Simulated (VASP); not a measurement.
Wanted: the native input for a VASP 6.6.1 run.

| Quantity | Value |
| --- | --- |
| Task | relaxation of the atoms |
| Functional | LDA |
| Potentials or basis | VASP PAW LDA potentials, release 64 (Mo_sv, S) |
| Cutoff | 520 eV |
| k mesh | 12 × 12 × 1 |
| Occupations | fermi-dirac, width 0.05 eV |
| Spin | no spin polarisation |
| Further INCAR settings | ALGO = Normal; EDIFF = 1e-06; IBRION = 2; EDIFFG = -0.005; NSW = 40 |

The structure of MoS2 lies in POSCAR:

```
MoS2
1.0
    3.1600000000      0.0000000000      0.0000000000
   -1.5800000000      2.7366402760      0.0000000000
    0.0000000000      0.0000000000     20.0000000000
Mo S
1 2
Direct
    0.3333333333      0.6666666667      0.5000000000
    0.6666666667      0.3333333333      0.5782500000
    0.6666666667      0.3333333333      0.4217500000
```

These files were run (other wordings do the same):

INCAR

```
PREC = Accurate ; ENCUT = 520
EDIFF = 1E-6 ; ISMEAR = -1
SIGMA = 0.05 ; LREAL = False
LASPH = True ; NELM = 80
ALGO = Normal ; ISIF = 2
LWAVE = False ; LCHARG = False
IBRION = 2 ; NSW = 40
EDIFFG = -0.005 ; KPAR = 4
```

KPOINTS

```
Automatic mesh
0
Gamma
  12 12 1
```

Potentials or basis: VASP PAW LDA potentials, release 64 (Mo_sv, S).

Run with:

```console
$ cat potpaw_LDA.64/Mo_sv/POTCAR potpaw_LDA.64/S/POTCAR > POTCAR
$ mpirun -np 4 vasp_std > vasp.out
```

It gave:

```yaml
Energy_gained_by_relaxing: 4.1 meV/atom
Ionic_steps: 3
Band_gap_on_the_k_mesh: 1.65 eV, indirect (least direct gap 1.72 eV)
```

Wall time 44 s on 4 MPI ranks on Intel(R) Xeon(R) Platinum 8259CL CPU @ 2.50GHz (Skylake/Cascade Lake) (shared host), peak memory 0.25 GiB a rank.
